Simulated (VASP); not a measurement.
# C: convergence, elastic tensor

C, Fd-3m (no. 227), 2 atoms in the cell. PBEsol, elastic tensor by finite differences; PAW potentials C (PBE set). VASP 6.6.1.

Wanted: bulk modulus within 1.5 %; shear modulus within 3 %; lowest eigenvalue of the elastic tensor within 5 %.

Geometry: relaxed with this functional.

POSCAR:
```
C
1.0
    0.0000000000      1.7772217475      1.7772217475
    1.7772217475      0.0000000000      1.7772217475
    1.7772217475      1.7772217475      0.0000000000
C
2
Direct
    0.7500000000      0.7500000000      0.7500000000
    0.5000000000      0.5000000000      0.5000000000
```

The series start from Plane-wave cutoff (eV): 600; k mesh: 12x12x12; SCF threshold (eV): 1e-7; Precision mode: Accurate; Projectors in real space: False. Each series keeps the choices made before it, and each single choice may use up half of a tolerance.

## Plane-wave cutoff (eV)

| Plane-wave cutoff (eV) | Bulk modulus (GPa) | Shear modulus (GPa) | Lowest eigenvalue of the elastic tensor (GPa) | SCF iterations |
|---|---|---|---|---|
| 400 | 484.8 | 546.9 | 596.9 | 106 |
| 480 | 457 | 530.6 | 578.3 | 106 |
| 600 | 449.7 | 527.8 | 575.1 | 106 |
| 720 | 452.6 | 529.5 | 576.5 | 106 |
| 880 (reference) | 452.7 | 529 | 576 | 106 |

Chosen: 600, the loosest value from which every tighter one stays within half of the tolerance.

## k mesh

| k mesh | Bulk modulus (GPa) | Shear modulus (GPa) | Lowest eigenvalue of the elastic tensor (GPa) | SCF iterations |
|---|---|---|---|---|
| 6x6x6 | 449.9 | 525.7 | 572.7 | 108 |
| 8x8x8 | 449.7 | 527.5 | 574.6 | 106 |
| 10x10x10 | 449.7 | 527.8 | 575 | 106 |
| 12x12x12 | 449.7 | 527.8 | 575.1 | 106 |
| 16x16x16 (reference) | 449.7 | 527.8 | 575.1 | 104 |

Chosen: 6x6x6.

## SCF threshold (eV)

| SCF threshold (eV) | Bulk modulus (GPa) | Shear modulus (GPa) | Lowest eigenvalue of the elastic tensor (GPa) | SCF iterations | Time (s) |
|---|---|---|---|---|---|
| 1e-6 | 449.8 | 525.8 | 572.8 | 95 | 14 |
| 1e-7 | 449.9 | 525.7 | 572.7 | 108 | 15 |
| 1e-8 (reference) | 449.9 | 525.6 | 572.5 | 117 | 16 |

Chosen: 1e-6.

## Precision mode

| Precision mode | Bulk modulus (GPa) | Shear modulus (GPa) | Lowest eigenvalue of the elastic tensor (GPa) | SCF iterations | Time (s) |
|---|---|---|---|---|---|
| Accurate | 449.8 | 525.8 | 572.8 | 95 | 14 |
| Normal | 449.8 | 525.8 | 572.8 | 95 | 8.8 |
| Single | 449.7 | 525.7 | 572.8 | 95 | 12 |

Chosen: Normal, the fastest of those that stay within half of the tolerance.

## Projectors in real space

| Projectors in real space | Bulk modulus (GPa) | Shear modulus (GPa) | Lowest eigenvalue of the elastic tensor (GPa) | SCF iterations | Time (s) |
|---|---|---|---|---|---|
| False | 449.8 | 525.8 | 572.8 | 95 | 8.8 |
| Auto | 454.8 | 528.3 | 578.5 | 95 | 12 |

Chosen: False; no other choice that stays within half of the tolerance saves 30 % of the time.

## All choices together

| Input | Bulk modulus (GPa) | Shear modulus (GPa) | Lowest eigenvalue of the elastic tensor (GPa) | Time (s) |
|---|---|---|---|---|
| program defaults, k mesh 8x8x8 (naive) | 485.4 | 547.7 | 598.9 | 8.0 |
| chosen settings | 449.8 | 525.8 | 572.8 | 8.8 |
| reference settings throughout | 452.7 | 528.9 | 575.8 | 244 |

The tolerance is met.

## The input

INCAR:
```
SYSTEM = C
PREC = Normal
ENCUT = 600
EDIFF = 1E-6
ISMEAR = 0
SIGMA = 0.02
LREAL = .False.
LASPH = .True.
ALGO = Normal
NELM = 120
LWAVE = .False.
LCHARG = .False.
GGA = PS
IBRION = 6
NFREE = 2
POTIM = 0.015
NSW = 1
ISIF = 3
KPAR = 2
```

KPOINTS:
```
Automatic mesh
0
Gamma
  6 6 6
  0 0 0
```

Commands:
```
cat potpaw_PBE.64/C/POTCAR > POTCAR
mpirun -np 2 vasp_std > vasp.out
```

Limits: the cell was relaxed beforehand at a higher cutoff and on a dense mesh; whether these settings would do for relaxing it wasn't tried.

The chosen input took VASP 6.6.1 8.8 s on 2 cores (AMD EPYC 9R45 (Zen 5)), a shared host.

## An input that fails: band parallelism (NCORE) with strains that lower the symmetry

VASP's message: VASP internal routines have requested a change of the k-point set. Unfortunately, this is only possible if NPAR=number of nodes. Please remove the tag NPAR from the INCAR file and restart the ….

Changes against the starting input:
```
- KPAR = 2
+ KPAR = 1
+ NCORE = 2
```
